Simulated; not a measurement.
Structure relaxation of B2Ru

These are results of an electronic-structure code, DFT PBE, scalar-relativistic, plane waves, PAW, not measurements. Cutoff 420 eV, Γ-centred k mesh, Gaussian smearing, no spin polarisation in the final step.

The start is a random cell of B2Ru with space group Cmme (No. 67), drawn with lower limits on the distances.

```yaml
crystal:
  lattice:
    - [2.24369, -3.53399, 0.00000]
    - [2.24369, 3.53399, 0.00000]
    - [0.00000, 0.00000, 4.16835]
  atoms:
    - { symbol: B, position: [0.00000, 0.50000, 0.75000] }
    - { symbol: B, position: [0.50000, 0.00000, 0.75000] }
    - { symbol: B, position: [0.00000, 0.50000, 0.25000] }
    - { symbol: B, position: [0.50000, 0.00000, 0.25000] }
    - { symbol: Ru, position: [0.25000, 0.75000, 0.99061] }
    - { symbol: Ru, position: [0.75000, 0.25000, 0.00939] }
```

Cell and atoms relax at zero pressure; the relaxation can't lower the symmetry of the start. After a coarse first stage the cell is made exact in the group found at 0.06 Å.

The zero of energy is the elements' standard structures at the same level; no fitted shifts are applied.

Problem. What does it relax into?

Solution. It keeps Cmme (No. 67). Conventional cell: a = 5.207 Å, b = 5.621 Å, c = 4.052 Å. B has 2 B at 1.65–1.69 Å; Ru is coordinated by 6 B at 2.15–2.21 Å.

Space group Cmme (No. 67). a = 5.207 Å, b = 5.621 Å, c = 4.052 Å, α = 90.00°, β = 90.00°, γ = 90.00°
```
atom site symmetry x y z
   B    8m m..  0.5000  0.8971  0.6516
  Ru    4g mm2  0.5000  0.2500  0.8534
```

Problem. What are its volume, energy, density and gap?

Solution. The volume per atom is 9.88 Å³. The density is 6.87 g/cm³. The energy over the elements is 0.13 eV/atom and the gap on the 10×10×10 mesh is 0 eV (a metal).

The final run used a 10×10×10 mesh on its 6-atom cell and 0.10 eV smearing. The k mesh leaves about 4 meV/atom of noise in metals. A structure relaxed within its symmetry needn't be a true minimum. The steps took about 2.6 core-minutes in all.